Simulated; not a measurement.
An input (plane waves, PAW) for CsCl-type RaS that has something wrong with it:

```yaml
crystal:
  lattice:
    - [3.9407398938, 0.0, 0.0]
    - [0.0, 3.9407398938, 0.0]
    - [0.0, 0.0, 3.9407398938]
  atoms:
    - { symbol: Ra, position: [0.0, 0.0, 0.0], spin: 2.0 }
    - { symbol: S, position: [0.5, 0.5, 0.5] }
basis:
  ecutwfc: 600
  ecutrho_ratio: 5
kpoints:
  mp_grid: { grid: [6, 6, 6] }
hamiltonian:
  xc: r2scan
scf:
  occupations: { method: gaussian, width: 0.05 }
  max_iter: 50
output:
  forces: true
  stress: true
```

Launched as:
```sh
dft run input.yaml --threads 2 --pin off --max-ram 3072MiB --backend cpu --events-out ev --progress --plain --runs-dir out
```

**Question.** What is wrong with it?

**Answer.** A moment without spin polarisation. Against the sound input: crystal.atoms[0].spin: 2.0 (the cap on iterations is only a precaution).

What the program printed:

```
Error: inconsistent input (magnetization.spin_polarized): false but per-atom `spin:`, `per_species`, `initial_magnetization`, `magnetic_field`, or `spin_locking` is set
```

The input was refused before any iteration. It took of the order of 0.01 core-seconds on a shared host. The run before the change (r²SCAN, 600 eV, 6×6×6 mesh) gave:

```tsv
run	P (GPa)	gap on the mesh (eV)	cell moment (μB)	largest force component (eV/Å)
sound	0.0	2.32	–	0.000
```

This is a trial structure: the heavier alkaline earths' oxides and chalcogenides take the rock-salt structure.

Of that run: Kohn–Sham gaps of semilocal functionals lie under measured ones, often by a third or more.
